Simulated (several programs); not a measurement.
Many methods on one cell: OsBr2 (1T monolayer)

OsBr2 as a 1T monolayer, relaxed with r2SCAN in the unnamed code, was computed with several methods. In-plane lattice: a = 3.794 Å, b = 3.794 Å, γ = 120.0°; thickness between the outer nuclei 2.57 Å. Os has 6 Br at 2.54 Å; Br has 3 Os at 2.54 Å. The structure was generated, not taken from experiment, and needn't be the ground state; spin polarisation is off.

```yaml
crystal:
  lattice:
    - [3.79354, 0.00000, 0.00000]
    - [-1.89677, 3.28530, 0.00000]
    - [0.00000, 0.00000, 30.15072]
  atoms:
    - { symbol: Os, position: [0.00000, 0.00000, 0.29850] }
    - { symbol: Br, position: [0.33333, 0.66667, 0.34107] }
    - { symbol: Br, position: [0.66667, 0.33333, 0.25593] }
```
Periodic in the plane only; c spans the vacuum.

Gaps and times are for a single point on this cell. Times are rough, from shared hosts (AMD EPYC 7R13 Processor; Arm Neoverse V1; NVIDIA H100 80GB HBM3), and each method has its own mesh and cell size. PM6 (MOPAC), PM7 (MOPAC), GFN1-xTB (tblite), GFN2-xTB (tblite) treat a cluster of cells at its zone centre, which samples few k points: where these miss a band edge, the gap comes out too large for that reason alone. Gaps from k meshes are read at a limited set of points (mesh, symmetry points, PBE's band edges), so each method's own least gap may be somewhat smaller. xTB and the PM methods were fitted mostly to molecules, and can miss a solid's gap by electronvolts. Minimal bases can be far off for gaps. Times of the plane-wave ladder aren't listed, since it ran on unlike processors and cards. GLLB-SC's gap includes the derivative discontinuity. d marks a direct gap, i an indirect one (no mark: not told apart), a dash a value that wasn't computed or didn't pass its checks.

```json
{"method": "GFN1-xTB (tblite)", "kind": "tight binding", "gap (eV)": "1.36", "atoms computed": "cluster", "processor time": "–"}
{"method": "GFN2-xTB (tblite)", "kind": "tight binding", "gap (eV)": "0.60", "atoms computed": "cluster", "processor time": "–"}
{"method": "light PBE (260 eV and a coarse mesh)", "kind": "light plane-wave", "gap (eV)": "1.22 d", "atoms computed": "3", "processor time": "3.5 s"}
{"method": "PM7 (MOPAC)", "kind": "semi-empirical", "gap (eV)": "11.42", "atoms computed": "cluster", "processor time": "–"}
{"method": "PBE+SOC", "kind": "semilocal", "gap (eV)": "1.18 d", "atoms computed": "3", "processor time": "–"}
{"method": "PBE/single zeta (GPAW)", "kind": "small basis", "gap (eV)": "1.10 d", "atoms computed": "3", "processor time": "–"}
{"method": "LDA", "kind": "semilocal", "gap (eV)": "1.06 d", "atoms computed": "3", "processor time": "–"}
{"method": "PBE", "kind": "semilocal", "gap (eV)": "1.20 d", "atoms computed": "3", "processor time": "–"}
{"method": "PM6 (MOPAC)", "kind": "semi-empirical", "gap (eV)": "3.73", "atoms computed": "cluster", "processor time": "–"}
{"method": "PBE0", "kind": "hybrid", "gap (eV)": "3.41 d", "atoms computed": "3", "processor time": "–"}
{"method": "r2SCAN", "kind": "semilocal", "gap (eV)": "1.65 d", "atoms computed": "3", "processor time": "–"}
{"method": "HSE06", "kind": "hybrid", "gap (eV)": "2.66 d", "atoms computed": "3", "processor time": "–"}
{"method": "Hartree-Fock", "kind": "exact exchange", "gap (eV)": "9.47 i", "atoms computed": "3", "processor time": "–"}
{"method": "r2SCANh", "kind": "hybrid", "gap (eV)": "2.48 d", "atoms computed": "3", "processor time": "–"}
{"method": "HSE06+SOC", "kind": "hybrid", "gap (eV)": "2.62 d", "atoms computed": "3", "processor time": "–"}
{"method": "GLLB-SC (GPAW)", "kind": "model potential", "gap (eV)": "2.47", "atoms computed": "3", "processor time": "–"}
```

Against HSE06 (2.66 eV) and with closed or daggered gaps left aside, the nearest gap at the points sampled is that of HSE06+SOC (-0.04 eV) and the farthest that of PM7 (MOPAC) (+8.76 eV). HSE06 is only a yardstick of convenience, and nearness to it can be luck.

Only the rows marked +SOC include spin-orbit coupling.
